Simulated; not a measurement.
Level of theory: DFT PBE, scalar-relativistic, plane waves, PAW. All cells share a 420 eV cutoff and Γ-centred k meshes spaced about 0.3 Å⁻¹ or finer (0.25 for metals, 2π included). No spin polarisation.

Temperature and zero-point effects are left out.

Two forms of LuAg3Te3 were relaxed alike.

A.

```
Lu Ag Te
1.0
     4.43431    2.56015    2.68646
    -4.43431    2.56015    2.68646
     0.00000   -5.12030    2.68646
Lu Ag Te
1 3 3
Direct
  0.52592 0.52592 0.52592
  0.67270 0.99566 0.99566
  0.99566 0.99566 0.67270
  0.99566 0.67270 0.99566
  0.96985 0.40761 0.40761
  0.40761 0.40761 0.96985
  0.40761 0.96985 0.40761
```

B.

```
Lu Ag Te
1.0
     5.97977    0.00000    0.00000
     0.00000    5.97977    0.00000
     0.00000    0.00000    5.97977
Lu Ag Te
1 3 3
Direct
  0.00000 0.00000 0.00000
  0.00000 0.50000 0.50000
  0.50000 0.00000 0.50000
  0.50000 0.50000 0.00000
  0.50000 0.00000 0.00000
  0.00000 0.50000 0.00000
  0.00000 0.00000 0.50000
```

Question: Which is lower in energy, and by how much?

Answer: B is lower, by 76 meV/atom. A has space group R3m (No. 160), 26.1 Å³/atom and no gap on its mesh; B has space group Pm-3m (No. 221), 30.5 Å³/atom and no gap. Counting Te atoms around Ag and Lu (those within 1.25 times the shortest such distance or 1.15 times the sum of covalent radii; a plus sign parts nearer from farther groups), A has Lu 6, Ag 3+2 and B has Lu 6, Ag 4. The lower one is the more open, so pressure narrows the difference. In A, Lu is surrounded by 6 Te at 2.93–3.09 Å and 3 Ag at 3.35 Å; around Ag lie 2 Ag at 2.86 Å, 3 Te at 3.06–3.07 Å, 1 Lu at 3.35 Å and 2 Te at 3.44 Å; around Te lie 2 Lu at 2.93–3.09 Å, 3 Ag at 3.06–3.07 Å and 2 Ag at 3.44 Å. In B, around Lu lie 6 Te at 2.99 Å; Ag is surrounded by 4 Te at 2.99 Å; Te is surrounded by 2 Lu at 2.99 Å and 4 Ag at 2.99 Å. Both come from trial cells of a structure search, whose lowest cell (I4mm, 32.0 Å³/atom) lies 45 meV/atom below the lower of the two.

Spin–orbit coupling, which can matter for Te, is left out. Cells relaxed within their symmetry can be saddle points. Some candidate types were left out of the draw beforehand, so a known form may be missing.

Run times: 3 of the runs behind this (PBE cell relaxation; inputs of 7 atoms) took 76 s to 6.1 min of wall time each, on 1 to 4 threads of Arm Neoverse V1. Launch command of the longest: `dft run input.yaml --threads 1 --pin off --max-ram 2560MiB --backend cpu --events-out ev --progress --plain --runs-dir out`. The hosts were shared with other jobs. The program was a development build.
